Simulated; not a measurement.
**ThP: Boltzmann equation against the high-temperature formula, calculated with an electronic-structure code**

Space group Fm-3m (No. 225), 2 atoms in the cell of the first input below: a = 4.102 Å, b = 4.102 Å, c = 4.102 Å, α = 60.00°, β = 60.00°, γ = 60.00°.

The cell was built from a prototype of a structure type listed for this compound, relaxed without spin–orbit coupling to zero pressure (pressure 0.0 GPa with this functional, without spin–orbit coupling). Functional: PBEsol.

Input:

```yaml
crystal:
  lattice:
    - [0.0, 2.9005219563, 2.9005219563]
    - [2.9005219563, 0.0, 2.9005219563]
    - [2.9005219563, 2.9005219563, 0.0]
  atoms:
    - { symbol: Th, position: [0.5, 0.5, 0.5] }
    - { symbol: P, position: [0.0, 0.0, 0.0] }
basis:
  ecutwfc: 420
  ecutrho_ratio: 4
kpoints:
  mp_grid: { grid: [10, 10, 10] }
hamiltonian:
  xc: pbesol
scf:
  occupations: { method: methfessel_paxton, width: 0.2 }
output: {}
phonons:
  supercell: [2, 2, 2]
  qpath:
    path:
      - [[0.0, 0.0, 0.0], [0.5, 0.0, 0.5], [0.625, 0.25, 0.625]]
      - [[0.375, 0.375, 0.75], [0.0, 0.0, 0.0], [0.5, 0.5, 0.5], [0.5, 0.25, 0.75], [0.5, 0.0, 0.5]]
    npoints: 6
  electrical_resistivity: { mesh: [20, 20, 20], temperatures: [50, 100, 200, 300, 500] }
  superconductivity: { mesh: [20, 20, 20], eliashberg_equations: false }
```

```bash
dft run input.yaml --threads 8 --pin off --max-ram 15360MiB --backend cpu --events-out ev --progress --plain --runs-dir out
```

Time: 39 s on 8 threads of Intel(R) Xeon(R) Platinum 8488C (Sapphire Rapids), on a shared host, peak memory 2.2 GiB.

λ_tr,xx from the finest mesh down: 0.354, 0.336, 0.387. The next coarser mesh moves the resistivity at 300 K by 9 % along the axis that moves most.

The run gives λ_tr,xx = 0.354 and a Drude plasma energy ħω_p,xx = 5.52 eV.

Estimate the resistivity along x at 300 K from the high-temperature formula.

ħ/τ = 2π λ_tr k_B T = 0.0575 eV and ρ = 1/(ε0 ω_p² τ) = 14.03 μΩ cm. The Boltzmann solution gives 12.03 μΩ cm, so the estimate is 17 % high; λ_tr itself still moves by 5 % between the two finest meshes.

| T (K) | ρ_xx (μΩ cm) | ρ_zz (μΩ cm) | formula, xx | R_H, field along x, y or z (10⁻¹¹ m³/C) |
| --- | --- | --- | --- | --- |
| 50 | 0.75 | 0.75 | 2.34 | -30.2 |
| 100 | 2.99 | 2.99 | 4.68 | -28.4 |
| 200 | 7.72 | 7.72 | 9.35 | -28.8 |
| 300 | 12.03 | 12.03 | 14.03 | -29.2 |
| 500 | 19.97 | 19.97 | 23.38 | -29.7 |

At 300 K the next coarser mesh moves R_H by under 1 %.

At 50 K the solution is 0.32 times the linear formula, and at 500 K 0.85 times. The formula is meant for temperatures above the phonon energies and for bands that vary little within k_B T.

Caveats: no spin-orbit coupling, which matters for these elements; not converged in the fine mesh; small supercell, couplings not converged in it.

The resistivity falls faster than linearly on cooling because phonons freeze out and the remaining long-wavelength modes scatter electrons through small angles, which relaxes the current poorly. The large mass difference probably spreads this over a wide temperature range, with the phosphorus-dominated optical modes freezing out before the thorium-dominated acoustic ones.

Freeze-out alone doesn't explain the gap to the formula, however. The ratio of solution to formula rises steeply up to 200 K but is practically the same at 300 and 500 K, instead of approaching unity. This suggests that scattering rates and velocities vary over the Fermi surface or with energy, which the full solution can exploit and a single averaged relaxation time can't.

The negative, nearly temperature-independent Hall coefficient indicates electron-like conduction. Its size fits a simple ionic count, in which tetravalent thorium and trivalent phosphide leave a single electron per formula unit, probably in a band of mainly Th 6d character. Measured resistivities would also contain defect scattering, which matters most at low temperature.
